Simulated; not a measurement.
# Structure optimisation: cobalt, diamond

Level of theory: DFT, r2SCAN, plane waves (500 eV) with PAW, scalar-relativistic. The PAW files were generated under PBE, with cores re-solved for the functional.

k-point mesh 11×11×11, Fermi-Dirac smearing 0.05 eV, starting moments 1.70 ×2 μB. Cell and atoms relax.

Starting structure:

```cif
data_structure
_symmetry_space_group_name_H-M 'P 1'
_symmetry_Int_Tables_number 1
_cell_length_a 3.4838
_cell_length_b 3.4838
_cell_length_c 3.4838
_cell_angle_alpha 60.000
_cell_angle_beta 60.000
_cell_angle_gamma 60.000
_cell_volume 29.90
loop_
_atom_site_label
_atom_site_type_symbol
_atom_site_fract_x
_atom_site_fract_y
_atom_site_fract_z
_atom_site_occupancy
Co1 Co 0.12500 0.12500 0.12500 1
Co2 Co 0.87500 0.87500 0.87500 1
```

What cell does the relaxation end in?

Fd-3m (spin ignored) with a = 5.035 Å; 15.95 Å³ per atom against 14.95 at the start (6.7 %).

How much energy does the relaxation gain?

24.3 meV per atom.

Path of the relaxation (the plane waves are chosen anew near the end, which can shift the energy a little):

```
step  E − E(final) (meV/atom)  V (Å³/atom)  P (GPa)  max force (eV/Å)
   0                    24.33       14.949     8.31             0.000
   1                     5.18       15.501     3.31             0.000
   2                     1.15       15.889     0.38             0.000
   3                     1.14       15.944     0.00             0.000
   4                     0.00       15.944     0.06             0.000
   5                     0.01       15.952     0.00             0.000
   6                     0.00       15.952     0.00             0.000
```

Which magnetic state does it end in?

ferromagnetic, net 1.84 μB per atom; moments 1.92 ×2 μB.

The r2SCAN relaxation behind this (2 atoms in its input) needed 2.1 min of wall time on one thread of Intel Xeon Platinum 8259CL (Skylake/Cascade Lake). Command: `dft run input.yaml --threads 1 --pin off --max-ram 3584MiB --backend cpu --events-out ev --progress --plain --runs-dir out`. The host was shared, and the program was a development build.
